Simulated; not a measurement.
**Calculated ¹⁷O NMR of the central transition for SnO₂ under strain**

Cell: a measured structure from the Crystallography Open Database (COD), relaxed with PBE at fixed cell and then changed (z compressed by 3 %, ions relaxed).

```cif
data_structure
_symmetry_space_group_name_H-M 'P 1'
_symmetry_Int_Tables_number 1
_cell_length_a 4.7380
_cell_length_b 4.7380
_cell_length_c 3.0909
_cell_angle_alpha 90.000
_cell_angle_beta 90.000
_cell_angle_gamma 90.000
_cell_volume 69.39
loop_
_atom_site_label
_atom_site_type_symbol
_atom_site_fract_x
_atom_site_fract_y
_atom_site_fract_z
_atom_site_occupancy
Sn1 Sn 0.00000 0.00000 0.00000 1
Sn2 Sn 0.50000 0.50000 0.50000 1
O3 O 0.30368 0.30368 0.00000 1
O4 O 0.19632 0.80368 0.50000 1
O5 O 0.69632 0.69632 0.00000 1
O6 O 0.80368 0.19632 0.50000 1
```

Atoms are numbered from 1 in the order listed; like atoms form one site, named after its first atom.

The numbers come from a DFT calculation (PBE, plane waves and PAW, scalar-relativistic, 420 eV cutoff, Γ-centred 7×7×9 k-points, Fermi–Dirac smearing 0.02 eV).

¹⁷O has I = 5/2 and Q = -25.58 mb (Pyykkö 2018); at 18.8 T its Larmor frequency is ν₀ = 108.6 MHz. Only the quadrupole interaction is simulated: positions count from each site's isotropic chemical shift, and J coupling is left out, as are shift anisotropy and dipolar coupling, which fast spinning averages.

Problem. Simulate the second-order pattern (fast magic-angle spinning, Gaussian broadening 0.2 kHz) of site O (3 Sn at 2.03 Å).

Solution. The calculation gives C_Q = 6.36 MHz and η = 0.22, so ν_Q = 0.954 MHz and the centre of gravity lies at -20.9 ppm (-2.27 kHz).

| offset (kHz) | height |
| --- | --- |
| -5.852 | 0 |
| -5.607 | 4 |
| -5.361 | 7 |
| -5.116 | 8 |
| -4.870 | 8 |
| -4.625 | 8 |
| -4.379 | 9 |
| -4.134 | 9 |
| -3.888 | 25 |
| -3.643 | 49 |
| -3.397 | 75 |
| -3.152 | 84 |
| -2.907 | 63 |
| -2.661 | 57 |
| -2.416 | 55 |
| -2.170 | 55 |
| -1.925 | 57 |
| -1.679 | 63 |
| -1.434 | 76 |
| -1.188 | 100 |
| -0.943 | 77 |
| -0.697 | 61 |
| -0.452 | 21 |
| -0.206 | 0 |

At O V_zz stands upright on the plane through its three neighbours (within 1°).

Without spin–orbit coupling (the program notes it for Sn) the gradients can shift by some per cent, and by up to a factor of two, as the program warns. At this changed cell the PBE pressure is 19 GPa.

The relaxation (3 steps) took 12 s of wall time (12 s of CPU time) and 0.47 GiB at its peak, on 1 thread of Intel Xeon 6975P-C (Granite Rapids) (x86_64; 16 cores open to the job, memory cap 3.0 GiB, no GPU), a shared host with a load of 2.2 a core.
